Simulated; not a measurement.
Two free-standing sheets computed with an electronic-structure code: WTe2 (2H monolayer, relaxed with r2SCAN, a = 3.560 Å); HgF2 (1T monolayer, relaxed with r2SCAN, a = 3.642 Å). Levels count from the vacuum; they are Kohn-Sham or hybrid levels of free sheets, without interface dipoles, strain from stacking or quasiparticle shifts. The cells were built from prototypes, so some may not be known phases; no magnetic order is allowed.

```csv
level,WTe2 valence top (eV),WTe2 conduction bottom (eV),HgF2 valence top (eV),HgF2 conduction bottom (eV)
PBE,-4.72,-3.70,-7.94,-6.10
r2SCAN,-4.85,-3.74,-8.34,-6.01
HSE06,-5.02,-3.60,-9.28,-5.66
HSE06+SOC,-4.65,-3.62,-9.02,-5.66
PBE0,-5.34,-3.29,-9.68,-5.30
```

Q: Work out the band offsets of the pair with HSE06+SOC.

A: Valence offset: -4.65 − (-9.02) = 4.37 eV, with WTe2 on top. Conduction offset: |-3.62 − (-5.66)| = 2.04 eV, with HgF2 lower.

Q: Which type of alignment is that, and where do carriers collect?

A: Type III: the conduction bottom of HgF2 lies 1.01 eV below the valence top of WTe2, so charge would flow and shift the levels. The levels disagree: PBE type III, r2SCAN type III, HSE06 type III, HSE06+SOC type III, PBE0 type II.

Q: What is the lattice mismatch?

A: (3.642 − 3.560)/3.560 = +2.3 %, so a stack forms a moiré pattern or strains both layers.

Q: Do the edges of HgF2 straddle the water redox levels at pH 0, −4.44 and −5.67 eV?

A: The conduction bottom, -5.66 eV, lies 1.22 eV below H⁺/H₂, and the valence top, -9.02 eV, 3.35 eV below O₂/H₂O: no.

Only the levels marked +SOC include spin-orbit coupling.

Timing: 14 timed runs behind this (inputs of 3 atoms) needed 5.2 to 54 s of wall time each (median 22 s), on 2 threads of AMD EPYC 7R13 (Zen 3), plus one NVIDIA H100 GPU for 10 of the runs. Among them: PBE band structure (2 runs), 5.2 to 9.9 s each on 2 threads; HSE06 single point (2 runs), 26 to 34 s each on one NVIDIA H100 GPU, with 2 threads. The times give a sense of scale, and aren't a controlled comparison. The hosts were shared, so the times are rough. The program was a development build.
